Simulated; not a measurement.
Clean, relaxed (100) surface of LaTl, space group Pm-3m (No. 221) (top face towards +c; held atoms: 1, 2):

```yaml
crystal:
  lattice:
    - [3.97751, 0.00000, 0.00000]
    - [0.00000, 3.97751, 0.00000]
    - [0.00000, 0.00000, 22.96627]
  atoms:
    - { symbol: Tl, position: [0.50000, 0.50000, 0.37011] }
    - { symbol: La, position: [0.00000, 0.00000, 0.45670] }
    - { symbol: Tl, position: [0.50000, 0.50000, 0.54620] }
    - { symbol: La, position: [0.00000, 0.00000, 0.62407] }
```

The calculation used an electronic-structure code, DFT r2SCAN, scalar-relativistic, plane waves, PAW. Cutoff 500 eV; k points 7×7×1 on the computed 4-atom cell (Γ-centred); Gaussian smearing, width 0.10 eV; no spin polarisation. The cell repeats along c with a dipole correction in the vacuum.

O (atom) is adsorbed on the top face, one adsorbate per 15.8 Å², and relaxed from 3 starting sites (fractions of a and b). The adsorption energy is E(slab + adsorbate) − E(slab) − E(free adsorbate, spin-polarised where open-shell). Heights count from the highest slab atom after relaxation. Δφ is the top face's. Δp counts per cell along +c. Bonded neighbours lie within 1.25 times the sum of covalent radii. With the adsorbate the cell is lengthened along c to keep the vacuum.

```
                           start                            ends at  E_ads (eV)  height (Å)  shortest contact  Δφ (eV)  Δp (e·Å)
        top (La) at (0.00, 0.00)   (0.00, 0.00), 1 bonded neighbour       -6.11        1.80       O–La 1.80 Å    +4.96    -0.429
  bridge (La-La) at (0.00, 0.50)  (0.00, 0.50), 2 bonded neighbours       -7.98        0.86       O–La 2.17 Å    +1.16    -0.103
hollow (over Tl) at (0.50, 0.50)  (0.50, 0.50), 5 bonded neighbours       -7.25        0.33       O–Tl 2.55 Å    -1.10    +0.081
```

The lowest end comes from the bridge (La-La) at (0.00, 0.50) start.

Each end is the local minimum or symmetric point that its start leads to. On a slab this thin, differences under about 0.1 eV aren't settled.

The slab is thin: the adsorbate also shifts the bottom face's work function by over 0.1 eV.

Spin-orbit coupling is left out, which matters for the bands of heavy elements. The CsCl structure is a prototype's; whether LaTl takes it wasn't checked.

Half the bond energy of O2 is 2.84 eV at this level, so against ½ O2 the lowest end of the 3 starts lies at -7.98 + 2.84 = -5.13 eV: splitting O2 onto such sites is downhill at this coverage (electronic energies alone, barriers aside). Semilocal functionals overbind O2, which shifts this number upward. For the lowest end the change of work function follows from the dipole (Helmholtz): Δφ = −(e/ε0)·Δp/A = −180.95 V·Å × (-0.103 e·Å) / 15.8 Å² = +1.18 eV, against +1.16 eV computed; strictly the dipole sets the difference between the two faces. The added dipole points into the slab (negative end outward), which raises the work function.

Wall times, where recorded: r2SCAN cell relaxation (2 atoms), 9.6 s; r2SCAN relaxation (4 runs, 4 to 5 atoms), 33 to 97 s each. They ran on 4 threads of Arm Neoverse V1. Launch command: `dft run input.yaml --threads 4 --pin off --max-ram 10240MiB --backend cpu --events-out ev --progress --plain --runs-dir out`. Each time covers all that its run computed. The hosts were shared, and the program was a development build.
